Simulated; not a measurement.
A trial form of GeBr4

Theory: DFT PBE, scalar-relativistic, plane waves, PAW. Cutoff 420 eV, Gaussian smearing, Γ-centred meshes. Cell and atoms relax first on a coarse mesh, the cell is then made exact in the group found at 0.06 to 0.08 Å, and last on a converged mesh; the steps can't lower the symmetry of their start. No spin polarisation.

The guess for GeBr4 was proposed by analogy with related compounds (P6_3mc, No. 186). Its size is a guess.

```cif
data_structure
_symmetry_space_group_name_H-M 'P 1'
_symmetry_Int_Tables_number 1
_cell_length_a 7.5000
_cell_length_b 7.5000
_cell_length_c 6.1200
_cell_angle_alpha 90.000
_cell_angle_beta 90.000
_cell_angle_gamma 120.000
_cell_volume 298.13
loop_
_atom_site_label
_atom_site_type_symbol
_atom_site_fract_x
_atom_site_fract_y
_atom_site_fract_z
_atom_site_occupancy
Ge1 Ge 0.66667 0.33333 0.62500 1
Ge2 Ge 0.33333 0.66667 0.12500 1
Br1 Br 0.66667 0.33333 0.00000 1
Br2 Br 0.33333 0.16667 0.50000 1
Br3 Br 0.83333 0.66667 0.50000 1
Br4 Br 0.83333 0.16667 0.50000 1
Br5 Br 0.33333 0.66667 0.50000 1
Br6 Br 0.16667 0.33333 0.00000 1
Br7 Br 0.16667 0.83333 0.00000 1
Br8 Br 0.66667 0.83333 0.00000 1
```

Formation energies are uncorrected and refer to the elements' standard structures at the same level. The references include crystalline Br.

Task: Where does the relaxation end?

Result: The symmetry stays P6_3mc (No. 186). The volume per atom grows by 70.1 %, from 29.8 to 50.7 Å³. The shortest distance goes from 2.29 Å (Ge–Br) to 2.30 Å (Ge–Br). Conventional cell: a = 9.047 Å, c = 7.153 Å. Ge is surrounded by 4 Br at 2.30–2.31 Å; around Br on a site of symmetry 3m lies 1 Ge at 2.30 Å; Br on a site of symmetry m is surrounded by 1 Ge at 2.31 Å.

```
Ge Br
1.0
     9.04699    0.00000    0.00000
    -4.52349    7.83492    0.00000
     0.00000    0.00000    7.15280
Ge Br
2 8
Direct
  0.66667 0.33333 0.62670
  0.33333 0.66667 0.12670
  0.66667 0.33333 0.94825
  0.38977 0.19488 0.51668
  0.80512 0.61023 0.51668
  0.80512 0.19488 0.51668
  0.33333 0.66667 0.44825
  0.19488 0.38977 0.01668
  0.19488 0.80512 0.01668
  0.61023 0.80512 0.01668
```

Task: Give its energy and gap.

Result: The formation energy is −0.629 eV/atom. The gap on the 3×3×4 mesh of the 10-atom cell is 2.92 eV.

A negative formation energy is needed for stability but isn't enough: competing phases decide.

The last run used Gaussian smearing of 0.02 eV. Weakly bound directions are ill-defined at this level, which has no dispersion term. Kohn–Sham gaps at this level usually fall short of measured ones. The reference form of Br is held partly by dispersion forces, which this level lacks. A structure relaxed within its symmetry needn't be a true minimum.

Time and hardware: 3 of the runs behind this (PBE cell relaxation; inputs of 10 atoms) needed 26 s to 2.3 min of wall time each, on one thread of Intel Xeon at 2.7 GHz. Launch command: `dft run input.yaml --threads 1 --pin off --max-ram 2560MiB --backend cpu --events-out ev --progress --plain --runs-dir out`. The hosts were shared, so the times are rough. The program was a development build.
